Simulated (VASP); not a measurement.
# NaF in VASP: relaxation of the atoms with PBEsol

Aim: the relaxation of the atoms of NaF with PBEsol.

All numbers are computed with VASP 6.6.1; they aren't measurements. Logs are shortened: lines on timing, memory, paths and dates and some standing lists are left out, and cuts for length are marked.

### 1 The slab as given

The cell holds a slab with vacuum, 12 atoms: a = 3.273 Å, b = 3.273 Å, c = 25.570 Å, α = 90.00°, β = 90.00°, γ = 90.00°.

The cell was built by a generator and needn't be a form met in nature.

### 2 Relaxation of the atoms, PBEsol

File INCAR:

```
SYSTEM = NaF
PREC = Accurate
ENCUT = 520
EDIFF = 1E-7
ISMEAR = 0
SIGMA = 0.03
LREAL = .False.
LASPH = .True.
NELM = 120
ALGO = Normal
ISIF = 2
LWAVE = .False.
LCHARG = .False.
LDIPOL = .True.
IDIPOL = 3
DIPOL = 0.5 0.5 0.500
GGA = PS
IBRION = 2
NSW = 90
EDIFFG = -0.01
KPAR = 4
```

File KPOINTS:

```
Automatic mesh
0
Gamma
  8 8 1
  0 0 0
```

File POSCAR:

```
NaF
1.0
    3.2725609000      0.0000000000      0.0000000000
    0.0000000000      3.2725609000      0.0000000000
    0.0000000000      0.0000000000     25.5702500000
Na F
6 6
Direct
    0.0000000000      0.0000000000      0.2737556300
    0.5000000000      0.5000000000      0.3642533800
    0.0000000000      0.0000000000      0.4547511300
    0.5000000000      0.5000000000      0.5452488700
    0.0000000000      0.0000000000      0.6357466200
    0.5000000000      0.5000000000      0.7262443700
    0.5000000000      0.5000000000      0.2737556300
    0.0000000000      0.0000000000      0.3642533800
    0.5000000000      0.5000000000      0.4547511300
    0.0000000000      0.0000000000      0.5452488700
    0.5000000000      0.5000000000      0.6357466200
    1.0000000000      1.0000000000      0.7262443700
```

Potentials or basis: VASP PAW PBE potentials, release 64 (Na_pv, F).

Started as:

```console
$ cat potpaw_PBE.64/Na_pv/POTCAR potpaw_PBE.64/F/POTCAR > POTCAR
$ mpirun -np 4 vasp_std > vasp.out
```

OUTCAR:

```text
SYSTEM = NaF
   PREC = Accurate
   ENCUT = 520
   EDIFF = 1E-7
   ISMEAR = 0
   LREAL = .False.
   LASPH = .True.
   NELM = 120
   ISIF = 2
   GGA = PS
   IBRION = 2
   NSW = 90
   EDIFFG = -0.01

 ion  position               nearest neighbor table
   1  0.000  0.000  0.274-   7 2.31   7 2.31   7 2.31   7 2.31   8 2.31
   2  0.500  0.500  0.364-   8 2.31   8 2.31   8 2.31   8 2.31   9 2.31   7 2.31
   3  0.000  0.000  0.455-  10 2.31   9 2.31   9 2.31   9 2.31   9 2.31   8 2.31
   4  0.500  0.500  0.545-   9 2.31  10 2.31  10 2.31  10 2.31  10 2.31  11 2.31
   5  0.000  0.000  0.636-  11 2.31  11 2.31  11 2.31  11 2.31  10 2.31  12 2.31
   6  0.500  0.500  0.726-  12 2.31  12 2.31  12 2.31  12 2.31  11 2.31
   7  0.500  0.500  0.274-   1 2.31   1 2.31   1 2.31   1 2.31   2 2.31
   8  0.000  0.000  0.364-   2 2.31   2 2.31   2 2.31   2 2.31   3 2.31   1 2.31
   9  0.500  0.500  0.455-   4 2.31   3 2.31   3 2.31   3 2.31   3 2.31   2 2.31
  10  0.000  0.000  0.545-   3 2.31   4 2.31   4 2.31   4 2.31   4 2.31   5 2.31
  11  0.500  0.500  0.636-   5 2.31   5 2.31   5 2.31   5 2.31   4 2.31   6 2.31
  12  0.000  0.000  0.726-   6 2.31   6 2.31   6 2.31   6 2.31   5 2.31

  LATTYP: Found a simple tetragonal cell.
 ALAT       =     3.2725609000
 C/A-ratio  =     7.8135291539

  Lattice vectors:

 A1 = (   3.2725609000,   0.0000000000,   0.0000000000)
 A2 = (   0.0000000000,   3.2725609000,   0.0000000000)
 A3 = (   0.0000000000,   0.0000000000,  25.5702500000)

Analysis of symmetry for initial positions (statically):
=====================================================================
 Subroutine PRICEL returns:
 Original cell was already a primitive cell.

 Routine SETGRP: Setting up the symmetry group for a
 simple tetragonal supercell.

 Subroutine GETGRP returns: Found 16 space group operations
 (whereof  8 operations were pure point group operations)
 out of a pool of 16 trial point group operations.

The static configuration has the point symmetry C_4v.
 The point group associated with its full space group is D_4h.

Analysis of symmetry for dynamics (positions and initial velocities):
=====================================================================
 Subroutine PRICEL returns:
 Original cell was already a primitive cell.

 Routine SETGRP: Setting up the symmetry group for a
 simple tetragonal supercell.

 Subroutine GETGRP returns: Found 16 space group operations
 (whereof  8 operations were pure point group operations)
 out of a pool of 16 trial point group operations.

The dynamic configuration has the point symmetry C_4v.
 The point group associated with its full space group is D_4h.

 Subroutine INISYM returns: Found 16 space group operations
 (whereof  8 operations are pure point group operations),
 and found     1 'primitive' translations

----------------------------------------------------------------------------------------

                                     Primitive cell

  volume of cell :     273.8486

  direct lattice vectors                    reciprocal lattice vectors
     3.272560900  0.000000000  0.000000000     0.305571090  0.000000000  0.000000000
     0.000000000  3.272560900  0.000000000     0.000000000  0.305571090  0.000000000
     0.000000000  0.000000000 25.570250000     0.000000000  0.000000000  0.039107948

  length of vectors
     3.272560900  3.272560900 25.570250000     0.305571090  0.305571090  0.039107948

  position of ions in fractional coordinates (direct lattice)
     0.000000000  0.000000000  0.273755630
     0.500000000  0.500000000  0.364253380
     0.000000000  0.000000000  0.454751130
     0.500000000  0.500000000  0.545248870
     0.000000000  0.000000000  0.635746620
     0.500000000  0.500000000  0.726244370
     0.500000000  0.500000000  0.273755630
     0.000000000  0.000000000  0.364253380
     0.500000000  0.500000000  0.454751130
     0.000000000  0.000000000  0.545248870
     0.500000000  0.500000000  0.635746620
     0.000000000  0.000000000  0.726244370
[... 57 lines left out ...]
  0.500000  0.375000  0.000000      4.000000
  0.500000  0.500000  0.000000      1.000000
   k-points           NKPTS =     15   k-points in BZ     NKDIM =     15   number of bands    NBANDS=     50
   number of dos      NEDOS =    301   number of ions     NIONS =     12
   total plane-waves  NPLWV = 110592
   dimension x,y,z NGX =    24 NGY =   24 NGZ =  192
   dimension x,y,z NGXF=    48 NGYF=   48 NGZF=  384
   ions per type =               6   6
   NGX,Y,Z   is equivalent  to a cutoff of  12.19, 12.19, 12.48 a.u.
   NGXF,Y,Z  is equivalent  to a cutoff of  24.38, 24.38, 24.97 a.u.
 SYSTEM =  NaF
   PREC   = accura    normal or accurate (medium, high low for compatibility)
   ISTART =      0    job   : 0-new  1-cont  2-samecut
   ICHARG =      2    charge: 1-file 2-atom 10-const
   ISPIN  =      1    spin polarized calculation?
   LNONCOLLINEAR =      F non collinear calculations
   LSORBIT =      F    spin-orbit coupling
   LASPH  =      T    aspherical Exc in radial PAW
   ENCUT  =  520.0 eV  38.22 Ry    6.18 a.u.   6.08  6.08 47.54*2*pi/ulx,y,z
   NELM   =    120;   NELMIN=  2; NELMDL= -5     # of ELM steps
   EDIFF  = 0.1E-06   stopping-criterion for ELM
   LREAL  =      F    real-space projection
   EDIFFG = -.1E-01   stopping-criterion for IOM
   NSW    =     90    number of steps for IOM
   IBRION =      2    ionic relax: 0-MD 1-quasi-New 2-CG
   NFREE  =      1    steps in history (QN), initial steepest desc. (CG)
   ISIF   =      2    stress and relaxation
   ISYM   =      2    0-nonsym 1-usesym 2-fastsym
   POTIM  = 0.5000    time-step for ionic-motion
   TEBEG  =    0.0;   TEEND  =   0.0 temperature during run
   PSTRESS=    0.0 pullay stress
   NELECT =      84.0000    total number of electrons
   NUPDOWN=      -1.0000    fix difference up-down
   EMIN   =  10.00;   EMAX   =-10.00  energy-range for DOS
   EFERMI =   0.00;   METHOD = LEGACY
   ISMEAR =     0;   SIGMA  =   0.03  broadening in eV -4-tet -1-fermi 0-gaus
   EFERMI_NEDOS =   21; number of points for ismear=-14 and -15
   IALGO  =     38    algorithm
   IMIX   =      4    mixing-type and parameters
     AMIX     =   0.40;   BMIX     =  1.00
     AMIX_MAG =   1.60;   BMIX_MAG =  1.00
  volume/ion in A,a.u.               =      22.82       154.00
  Fermi-wavevector in a.u.,A,eV,Ry     =   1.104073  2.086395 16.585191  1.218977
  Thomas-Fermi vector in A             =   2.240540
   LORBIT       =      0    0 simple, 1 ext, 2 COOP (PROOUT), +10 PAW based schemes
   GGA     = PS    functional components
   LHFCALC =     F    Hartree Fock is set to
   AEXX    =    0.0000 exact exchange contribution
   IVDW    =     0    specifies the selected vdW correction
   LEPSILON=     F    determine dielectric tensor
   LRPA    =     F    only Hartree local field effects (RPA)
 conjugate gradient relaxation of ions
 non-spin polarized calculation
 Gauss-broadening in eV      SIGMA  =   0.03
  energy-cutoff  :      520.00
  volume of cell :      273.85
 maximum number of plane-waves:      7416
   NGX = 13   NGY = 13   NGZ = 95

--------------------------------------- Ionic step        1  -------------------------------------------

 number of electron      83.9999950 magnetization

 Free energy of the ion-electron system (eV)
  ---------------------------------------------------
  ext. energy  EPLUGINS =         0.00000000
  ---------------------------------------------------
  free energy    TOTEN  =       -52.21373475 eV

  energy without entropy =      -52.21373475  energy(sigma->0) =      -52.21373475

------------------------ aborting loop because EDIFF is reached ----------------------------------------

  FORCE on cell =-STRESS in cart. coord.  units (eV):
  Direction    XX          YY          ZZ          XY          YZ          ZX
  --------------------------------------------------------------------------------------
  -------------------------------------------------------------------------------------
  Total       -1.1023015     -1.1023015     -0.1213049      0.0000000      0.0000000      0.0000000
  in kB       -6.4491212     -6.4491212     -0.7097062      0.0000000      0.0000000      0.0000000
  external PRESSURE =      -4.5359829 kB  Pullay stress =       0.0000000 kB
[... 171 lines left out ...]
--------------------------------------- Ionic step        5  -------------------------------------------

 number of electron      83.9999957 magnetization

 dipolmoment           0.000000      0.000000      0.000000 electrons x Angstroem

------------------------ aborting loop because EDIFF is reached ----------------------------------------

  FORCE on cell =-STRESS in cart. coord.  units (eV):
  Direction    XX          YY          ZZ          XY          YZ          ZX
  --------------------------------------------------------------------------------------
  -------------------------------------------------------------------------------------
  Total       -1.1012175     -1.1012175     -0.1282930      0.0000000     -0.0000000      0.0000000
  in kB       -6.4427790     -6.4427790     -0.7505907      0.0000000     -0.0000000      0.0000000
  external PRESSURE =      -4.5453829 kB  Pullay stress =       0.0000000 kB
[... 33 lines left out ...]
--------------------------------------- Ionic step        6  -------------------------------------------

 number of electron      83.9999957 magnetization

 dipolmoment           0.000000      0.000000     -0.000000 electrons x Angstroem

 Free energy of the ion-electron system (eV)
  ---------------------------------------------------
  ext. energy  EPLUGINS =         0.00000000
  ---------------------------------------------------
  free energy    TOTEN  =       -52.21556926 eV

  energy without entropy =      -52.21556926  energy(sigma->0) =      -52.21556926

 E-fermi :  -4.1303     XC(G=0):  -5.4418

 val. band max:       -4.2607379532   @ k =   0.0000   0.0000   0.0000
 cond. band min:       1.5519166046   @ k =   0.0000   0.0000   0.0000
 fundamental gap:      5.8126545578
 Fermi energy:        -4.1303409326

 k-point     1 :       0.0000    0.0000    0.0000
  band No.  band energies     occupation
      1     -23.7065      2.00000
      2     -23.6992      2.00000
      3     -23.5558      2.00000
      4     -23.5385      2.00000
      5     -23.3953      2.00000
      6     -23.3953      2.00000
[... 784 lines left out ...]
     49       8.6983      0.00000
     50       8.7010      0.00000

------------------------ aborting loop because EDIFF is reached ----------------------------------------

 vacuum level on the upper side and lower side of the slab       (xc-potential included)        -0.009        -0.009

  FORCE on cell =-STRESS in cart. coord.  units (eV):
  Direction    XX          YY          ZZ          XY          YZ          ZX
  --------------------------------------------------------------------------------------
  -------------------------------------------------------------------------------------
  Total       -1.0985506     -1.0985506     -0.1242424      0.0000000      0.0000000      0.0000000
  in kB       -6.4271763     -6.4271763     -0.7268922      0.0000000      0.0000000      0.0000000
  external PRESSURE =      -4.5270816 kB  Pullay stress =       0.0000000 kB
[... 27 lines left out ...]
  FREE ENERGIE OF THE ION-ELECTRON SYSTEM (eV)
  ---------------------------------------------------
  free  energy   TOTEN  =       -52.2155692632 eV

  energy  without entropy=      -52.2155692632  energy(sigma->0) =      -52.21556926

 reached required accuracy - stopping structural energy minimisation

 vacuum level on the upper side and lower side of the slab         2.554         2.554
```

Wall time 2.9 min (4 MPI ranks of Intel Xeon 6975P-C (Granite Rapids), shared host); peak memory 0.42 GiB.

What came out:

* Free energy: -52.2156 eV
* Energy gained by relaxing: 0.2 meV/atom
* Ionic steps: 6
* Largest force after relaxing: 0.007 eV/Å
* Band gap on the k mesh: 5.81 eV, direct

Forces on the atoms (eV/Å):
```
Na   0.000  0.000 -0.004
Na   0.000  0.000 -0.002
Na   0.000  0.000  0.003
Na   0.000  0.000 -0.003
Na   0.000  0.000  0.002
Na   0.000  0.000  0.004
F    0.000  0.000 -0.002
F    0.000  0.000 -0.007
F    0.000  0.000 -0.007
F    0.000  0.000  0.007
F    0.000  0.000  0.007
F    0.000  0.000  0.002
```

Step by step:
```tsv
step	energy change (eV)	largest force (eV/Å)	pressure (GPa)
1	0.0000	0.0781	-0.45
2	-0.0010	0.0517	-0.45
3	-0.0017	0.0260	-0.45
4	-0.0018	0.0146	-0.45
5	-0.0018	0.0112	-0.45
6	-0.0018	0.0067	-0.45
```

Final structure:
```
CELL_PARAMETERS angstrom
3.27256 0.00000 0.00000
0.00000 3.27256 0.00000
0.00000 0.00000 25.57025
ATOMIC_POSITIONS crystal
Na 0.00000 0.00000 0.27419
Na 0.50000 0.50000 0.36408
Na 0.00000 0.00000 0.45473
Na 0.50000 0.50000 0.54527
Na 0.00000 0.00000 0.63592
Na 0.50000 0.50000 0.72581
F 0.50000 0.50000 0.27329
F 0.00000 0.00000 0.36424
F 0.50000 0.50000 0.45474
F 0.00000 0.00000 0.54526
F 0.50000 0.50000 0.63576
F 0.00000 0.00000 0.72671
```

Caveat: the PAW data sets were made with another functional, which shifts forces and pressure a little.
